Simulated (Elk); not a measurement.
## Structural energies of virtual metals along a row

Elk 11.2.3 (with local patches), all-electron APW+lo under PBE, scalar-relativistic bands without spin–orbit coupling, R·Kmax = 7.5, k spacing 0.17 Å⁻¹, smearing 0.05 to 0.08 eV. Each row is a metal of one kind of atom with the nuclear charge Z (fractional values are virtual atoms), in bcc, fcc and hcp (c/a = 1.62) at the volume given, which was set and not relaxed, so trends mix Z with V. N(EF) comes from the interpolated density of states. Spin is left out. Energies are extrapolated to zero smearing and carry up to 10 meV/atom of mesh noise.

```csv
Z,V (Å³/atom),fcc − bcc (meV/atom),hcp − bcc (meV/atom),N(EF) bcc (states/eV),sphere radius (bohr)
11.46,30.51,1,-3,0.51,2.60
11.71,27.01,-3,-14,0.39,2.60
12.29,21.06,-55,-44,0.48,2.60
13.00,16.48,?,?,0.42,2.49
13.29,14.38,-112,?,0.40,2.38
14.00,16.80,22,3,0.52,2.51
```

**Question.** What belongs in the row "13.00", column "fcc − bcc (meV/atom)"?

**Answer.** -106.

**Question.** Fill in "hcp − bcc (meV/atom)" for the row "13.29".

**Answer.** -83.

**Question.** Fill in "hcp − bcc (meV/atom)" for the row "13.00".

**Answer.** -69.

Timing: 18 timed runs behind this took 7.2 to 33 s of wall time each (median 16 s), on one thread of various Arm Neoverse and Intel Xeon processors. Launch command: `OMP_NUM_THREADS=1 elk`. The hosts were shared with other jobs.
